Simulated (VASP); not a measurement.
# BeTe: deformation potentials

BeTe, F-43m (no. 216), 2 atoms in the cell. PBEsol, deformation potentials by finite strains; PAW potentials Te, Be (PBE set).

Variation: hydrostatic, xx deformation; Step (strain; for the hydrostatic kind the relative change of volume): 0.01; Strains: hydrostatic, xx.

## Input

INCAR.step1:
```
SYSTEM = BeTe
ALGO     = Normal         ! electronic algorithm
EDIFF    = 1E-8           ! SCF threshold, eV
EDIFFG   = -0.001         ! ionic threshold
EFERMI   = MIDGAP       
ENCUT    = 330            ! plane-wave cutoff, eV
GGA      = PS             ! functional
IBRION   = 2              ! ionic algorithm
ISIF     = 3              ! what is computed and relaxed
ISMEAR   = 0              ! smearing method
LASPH    = .True.         ! aspherical terms in the spheres
LCHARG   = .False.        ! write CHGCAR
LREAL    = .False.        ! projectors in reciprocal space
LWAVE    = .False.        ! write WAVECAR
NELM     = 100            ! most SCF steps
NSW      = 60             ! ionic steps
PREC     = Accurate       ! precision mode
SIGMA    = 0.01           ! smearing width, eV
```

INCAR.step2, as INCAR.step1 but for:
```
- EDIFFG = -0.001
- IBRION = 2
- ISIF = 3
- NSW = 60
+ ISYM = 0
+ NBANDS = 12
```

INCAR.step3, as INCAR.step2 but for:
```
- ISYM = 0
+ ICORELEVEL = 1
```

INCAR.step5, as INCAR.step3 but for:
```
- ICORELEVEL = 1
- NBANDS = 12
+ EDIFFG = -0.001
+ IBRION = 2
+ ISIF = 2
+ NSW = 40
```

KPOINTS.step1:
```
k-points
0
Gamma
  9 9 9
```

KPOINTS.step2:
```
k-points
0
Gamma
  10 10 10
```

KPOINTS.step3:
```
k-points
0
Gamma
  7 7 7
```

KPOINTS_OPT:
```
Gamma, valence top, conduction bottom
5
Reciprocal
 0.0000000000  0.0000000000  0.0000000000 1
 0.0000000000  0.0000000000  0.0000000000 1
 0.5000000000  0.5000000000  0.0000000000 1
 0.0000000000  0.5000000000  0.5000000000 1
 0.5000000000  0.0000000000  0.5000000000 1
```

POSCAR.step1:
```
BeTe
1.0
    0.0000000000      2.7700000000      2.7700000000
    2.7700000000      0.0000000000      2.7700000000
    2.7700000000      2.7700000000      0.0000000000
Te Be
1 1
Direct
    0.7500000000      0.7500000000      0.7500000000
    0.0000000000      0.0000000000      0.0000000000
```

POSCAR.step2:
```
Te Be
 1.0000000000000000
     0.0000000000000000    2.8061721256187706    2.8061721256187706
     2.8061721256187706    0.0000000000000000    2.8061721256187706
     2.8061721256187706    2.8061721256187706    0.0000000000000000
 Te  Be
   1   1
Direct
  0.7500000000000001  0.7500000000000001  0.7499999999999998
  0.0000000000000000  0.0000000000000000 -0.0000000000000000
```

POSCAR.step3:
```
Te Be
 1.0000000000000000
     0.0000000000000000    2.7968337910708923    2.7968337910708923
     2.7968337910708923    0.0000000000000000    2.7968337910708923
     2.7968337910708923    2.7968337910708923    0.0000000000000000
 Te  Be
   1   1
Direct
  0.7500000000000001  0.7499999999999998  0.7500000000000002
  0.0000000000000000  0.0000000000000000 -0.0000000000000000
```

POSCAR.step4:
```
Te Be
 1.0000000000000000
     0.0000000000000000    2.8155416398858035    2.8155416398858035
     2.8155416398858035    0.0000000000000000    2.8155416398858035
     2.8155416398858035    2.8155416398858035    0.0000000000000000
 Te  Be
   1   1
Direct
  0.7500000000000002  0.7499999999999999  0.7499999999999999
  0.0000000000000000  0.0000000000000000 -0.0000000000000000
```

POSCAR.step5:
```
Te Be
 1.0000000000000000
     0.0000000000000000    2.8061721256187706    2.8061721256187706
     2.7781104043625828    0.0000000000000000    2.8061721256187706
     2.7781104043625828    2.8061721256187706    0.0000000000000000
 Te  Be
   1   1
Direct
  0.7500000000000001  0.7500000000000002  0.7499999999999999
  0.0000000000000000  0.0000000000000000  0.0000000000000000
```

POSCAR.step6:
```
Te Be
   1.00000000000000
     0.0000000000000000    2.8061721256187706    2.8061721256187706
     2.7781104043625828    0.0000000000000000    2.8061721256187706
     2.7781104043625828    2.8061721256187706    0.0000000000000000
  Te              Be
     1     1
Direct
     0.7500000000000000    0.7500000000000000    0.7500000000000000
     0.0000000000000000    0.0000000000000000    0.0000000000000000
```

POSCAR.step7:
```
Te Be
 1.0000000000000000
     0.0000000000000000    2.8061721256187706    2.8061721256187706
     2.8342338468749584    0.0000000000000000    2.8061721256187706
     2.8342338468749584    2.8061721256187706    0.0000000000000000
 Te  Be
   1   1
Direct
  0.7500000000000001  0.7500000000000004  0.7499999999999998
  0.0000000000000000  0.0000000000000000 -0.0000000000000000
```

POSCAR.step8:
```
Te Be
   1.00000000000000
     0.0000000000000000    2.8061721256187706    2.8061721256187706
     2.8342338468749584    0.0000000000000000    2.8061721256187706
     2.8342338468749584    2.8061721256187706    0.0000000000000000
  Te              Be
     1     1
Direct
     0.7500000000000000    0.7500000000000000    0.7500000000000000
     0.0000000000000000    0.0000000000000000    0.0000000000000000
```

Commands (each step's output is kept before the next begins):
```
cat potpaw_PBE.64/Te/POTCAR potpaw_PBE.64/Be/POTCAR > POTCAR
cp INCAR.step1 INCAR
cp KPOINTS.step1 KPOINTS
cp POSCAR.step1 POSCAR
mpirun -np 2 vasp_std > vasp.out
cp CONTCAR POSCAR
cp INCAR.step2 INCAR
cp KPOINTS.step2 KPOINTS
cp POSCAR.step2 POSCAR
mpirun -np 2 vasp_std > vasp.out
cp INCAR.step3 INCAR
cp KPOINTS.step3 KPOINTS
cp POSCAR.step3 POSCAR
mpirun -np 2 vasp_std > vasp.out
cp POSCAR.step4 POSCAR
mpirun -np 2 vasp_std > vasp.out
cp INCAR.step5 INCAR
cp POSCAR.step5 POSCAR
mpirun -np 2 vasp_std > vasp.out
cp INCAR.step3 INCAR
cp POSCAR.step6 POSCAR
mpirun -np 2 vasp_std > vasp.out
cp INCAR.step5 INCAR
cp POSCAR.step7 POSCAR
mpirun -np 2 vasp_std > vasp.out
cp INCAR.step3 INCAR
cp POSCAR.step8 POSCAR
mpirun -np 2 vasp_std > vasp.out
```

## Result

- Gap deformation potential per relative change of volume (eV): 2.48
- The same for the direct gap at Gamma per relative change of volume (eV): 0.87
- Gap deformation potential per strain xx, mean over the states that are equal without strain (eV): 2.49

Shift of the valence top, mean over its states that are equal at rest, against the deepest core levels (eV):

| k point | per relative change of volume | per strain xx |
|---|---|---|
| 0.000 0.000 0.000 | 1.03 | 1.02 |

Shift of the conduction bottom, mean over its states that are equal at rest, against the deepest core levels (eV):

| k point | per relative change of volume | per strain xx |
|---|---|---|
| 0.500 0.500 0.000 | 3.51 | 1.23 |
| 0.000 0.500 0.500 | 3.51 | 8.06 |
| 0.500 0.000 0.500 | 3.51 | 1.23 |

Limits: Runs without spin-orbit coupling miss its shifts and splittings of the bands, which are large with heavy elements; shifts of single edges take the deepest core levels as the reference, which a strain moves a little too.

VASP 6.6.1 took 62 s on 2 cores (Intel Xeon 6975P-C (Granite Rapids)), a shared host.
